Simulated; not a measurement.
## Course of a relaxation: RhPb

Recipe of this trial structure of RhPb: close-packed layers stacked AB (P-6m2, No. 187) (elements of the layers in order: Rh Pb). Lengths were set from tabulated atomic sizes, so they are only a guess.

```cif
data_structure
_symmetry_space_group_name_H-M 'P 1'
_symmetry_Int_Tables_number 1
_cell_length_a 3.1209
_cell_length_b 3.1209
_cell_length_c 5.2249
_cell_angle_alpha 90.000
_cell_angle_beta 90.000
_cell_angle_gamma 120.000
_cell_volume 44.07
loop_
_atom_site_label
_atom_site_type_symbol
_atom_site_fract_x
_atom_site_fract_y
_atom_site_fract_z
_atom_site_occupancy
Rh1 Rh 0.00000 0.00000 0.00000 1
Pb1 Pb 0.33333 0.66667 0.50000 1
```

The calculation used DFT PBE, scalar-relativistic, plane waves, PAW. Cutoff 420 eV, Gaussian smearing, Γ-centred meshes. Cell and atoms relax first on a coarse mesh and then on a finer one. In between, the cell is made exact in the group found at 0.06 Å. In metals the finer mesh still leaves noise of several meV/atom or more. The steps can't lower the symmetry of their start. No spin polarisation in the relaxation; trial moments died out in a coarse test.

Steps on the 6×6×4 mesh (2 atoms, 14 steps). The free energy counts from the last step; some steps are skipped; the plane-wave basis is renewed at times, which shifts energy and pressure.

```csv
step,ΔF (meV/atom),V (Å³/atom),P (GPa)
1,400.0,22.04,-5.72
2,288.3,21.03,-3.60
4,87.0,19.83,0.31
5,19.3,20.36,-1.34
7,8.4,20.19,0.82
8,6.2,20.40,0.20
10,4.6,20.51,-0.03
11,1.1,20.51,0.37
13,0.0,20.68,0.03
14,0.0,20.68,0.03
```

The relaxed structure, after a last relaxation on the converged mesh:

```cif
data_structure
_symmetry_space_group_name_H-M 'P-6m2'
_symmetry_Int_Tables_number 187
_cell_length_a 3.4102
_cell_length_b 3.4102
_cell_length_c 4.0187
_cell_angle_alpha 90.000
_cell_angle_beta 90.000
_cell_angle_gamma 120.000
_cell_volume 40.47
loop_
_atom_site_label
_atom_site_type_symbol
_atom_site_symmetry_multiplicity
_atom_site_Wyckoff_symbol
_atom_site_fract_x
_atom_site_fract_y
_atom_site_fract_z
_atom_site_occupancy
Rh1 Rh 1 a 0.00000 0.00000 0.00000 1
Pb1 Pb 1 d 0.33333 0.66667 0.50000 1
```

The symmetry stays P-6m2 (No. 187). The end has the tungsten carbide type. The volume per atom shrinks by 8.2 %, from 22.0 to 20.2 Å³. The shortest distance goes from 3.12 Å (Pb–Pb and Rh–Rh) to 2.81 Å (Rh–Pb). The ratio c/a of the conventional cell changes by a factor of 0.70. The energy falls by about 0.42 eV/atom (the start's value is from the coarse mesh). Rh has 6 Pb at 2.81 Å; around Pb lie 6 Rh at 2.81 Å.

- Volume per atom: 20.24 Å³
- Density: 12.72 g/cm³
- Energy over the elements: +0.13 eV/atom
- Gap on the 18×18×14 mesh of the 2-atom cell: 0 eV (a metal)

Formation energies are uncorrected and refer to the elements' standard structures at the same level.

The last run used Gaussian smearing of 0.10 eV. These runs have no spin–orbit coupling, which can matter for Pb. A structure relaxed within its symmetry needn't be a true minimum. In all, the 3 runs took 6.8 min on 1 thread of Intel(R) Xeon(R) Processor @ 2.50GHz (Skylake/Cascade Lake), on a shared host.
